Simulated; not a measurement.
**Cd4TeSe3 (P-43m) at 2 levels of theory**

One geometry, relaxed with PBE; plane waves with PAW potentials, scalar-relativistic. No spin polarisation. Gaps are the least over mesh and band path; pressure is positive in compression.

```xyz
8
Lattice="6.3023 0.0000 0.0000 0.0000 6.3023 0.0000 0.0000 0.0000 6.3023" Properties=species:S:1:pos:R:3 pbc="T T T"
Cd    4.7797    4.7797    4.7797
Cd    4.7797    1.5226    1.5226
Cd    1.5226    4.7797    1.5226
Cd    1.5226    1.5226    4.7797
Te    3.1512    3.1512    3.1512
Se    0.0000    0.0000    3.1512
Se    0.0000    3.1512    0.0000
Se    3.1512    0.0000    0.0000
```

| level | cutoff (eV) | k mesh | gap (eV) | pressure (GPa) |
| --- | --- | --- | --- | --- |
| PBE | 420 | 6×6×6 | 0.42 | 0.0 |

Question: What comes out on the same cell with r2SCAN?

Answer:
```tsv
level	cutoff (eV)	k mesh	gap (eV)	pressure (GPa)
r2SCAN	500	6×6×6	0.89	-1.3
```

Spin-orbit coupling matters for the bands of heavy elements and is left out.

It was reached by relaxing an invented guess, and it needn't be the stable form of this composition.

Wall time of the runs with 8 atoms in the input, where recorded: PBE cell relaxation, 5.3 min; PBE single point, 7.4 min; r2SCAN single point, 11 min. They ran on one thread of Intel Xeon at 2.5 GHz (Skylake/Cascade Lake). This isn't a like-for-like benchmark. The hosts were shared, and the program was a development build.
